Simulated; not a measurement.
GdCo2B2 (ThCr2Si2-type structure)

Level of theory: DFT, PBE+U (U_eff = 1 eV on Gd 4f), scalar-relativistic, collinear spin; plane waves to 420 eV with PAW datasets, Γ-centred 10×10×10 mesh, 0.05 eV Gaussian smearing. The datasets are the program's generated set soft_2.

```
Gd Co B
1.0
    -1.77896    1.77896    4.81150
     1.77896   -1.77896    4.81150
     1.77896    1.77896   -4.81150
Gd Co B
1 2 2
Direct
  0.00000 0.00000 0.00000
  0.75000 0.25000 0.50000
  0.25000 0.75000 0.50000
  0.34384 0.34384 0.00000
  0.65616 0.65616 0.00000
```

The Crystallography Open Database holds a cell of this formula and space group, from which this one stands far in volume, proportions or bonds. The database's entry of this formula in the relaxed cell's space group, I4/mmm, has axes of 3.573 × 3.573 × 9.540 Å and 12.18 Å³/atom (1973), the relaxed one 3.558 × 3.558 × 9.623 Å and 12.18.

Magnetic state: ferromagnetic, site spin moments Gd 6.99 μB.

The pressure at this geometry is -0.4 GPa.

Question: Which orbitals carry the states at the Fermi level, and how many states are there?

Answer: Within 0.1 eV of it: Co 3d 47 %, Gd 5d 27 %, B 2p 18 % (shares among the projected shells). The density of states at the Fermi level is about 1.9 states/eV per cell, averaged over 0.3 eV.

Density of states (tetrahedra, averaged over 0.5 eV; states/eV per cell of 5 atoms; energy in eV from the Fermi level; projections on Löwdin-orthogonalised atomic orbitals, summed over sites):

```tsv
E	total	Co 3d down	Co 3d up	B 2p	Gd 4f up	Gd 4f down	Gd 5d up	Gd 5d down
-5.60	0.1	0.0	0.0	0.0	0.0	0.0	0.0	0.0
-5.10	3.2	0.2	0.4	0.6	1.7	0.0	0.1	0.0
-4.60	14.6	0.6	0.5	1.0	11.9	0.0	0.1	0.1
-4.10	2.7	0.6	0.5	0.8	0.2	0.0	0.1	0.1
-3.60	3.8	1.1	1.1	1.0	0.1	0.0	0.1	0.1
-3.10	7.3	2.4	2.2	1.7	0.0	0.0	0.3	0.2
-2.60	6.2	1.9	2.0	1.6	0.0	0.0	0.2	0.1
-2.10	5.0	1.7	1.7	1.2	0.0	0.0	0.1	0.1
-1.60	5.4	2.3	2.1	0.4	0.0	0.0	0.2	0.2
-1.10	6.2	2.8	2.6	0.3	0.0	0.0	0.2	0.2
-0.60	3.8	1.3	1.6	0.4	0.0	0.0	0.2	0.1
-0.10	2.2	0.5	0.6	0.4	0.0	0.1	0.3	0.2
0.40	1.9	0.3	0.4	0.3	0.0	0.1	0.4	0.2
0.90	4.7	1.0	1.0	0.7	0.0	0.8	0.5	0.5
1.40	13.7	0.6	0.8	0.7	0.0	10.5	0.6	0.3
1.90	4.2	0.5	0.3	0.6	0.0	1.9	0.4	0.5
2.40	1.3	0.2	0.1	0.3	0.0	0.2	0.2	0.3
2.90	1.5	0.1	0.2	0.5	0.0	0.1	0.2	0.1
3.40	1.6	0.1	0.1	0.6	0.0	0.1	0.2	0.2
3.90	1.6	0.1	0.1	0.6	0.0	0.0	0.3	0.2
4.40	2.0	0.1	0.2	0.8	0.0	0.0	0.4	0.2
```

Scalar-relativistic only: spin–orbit splittings of the heavy atoms' levels are missing. Site moments are of spin, integrated over atomic spheres.

Cost: of two timed runs behind this (inputs of 5 atoms), the shorter needed 12 s of wall time and the longer 47 s, on 4 threads of Arm Neoverse V2. For example: PBE+U single point, 12 s. Launch command: `dft run input.yaml --threads 4 --pin off --max-ram 8192MiB --backend cpu --events-out ev --progress --plain --runs-dir out`. The hosts were shared, so the times are rough. The program was a development build.
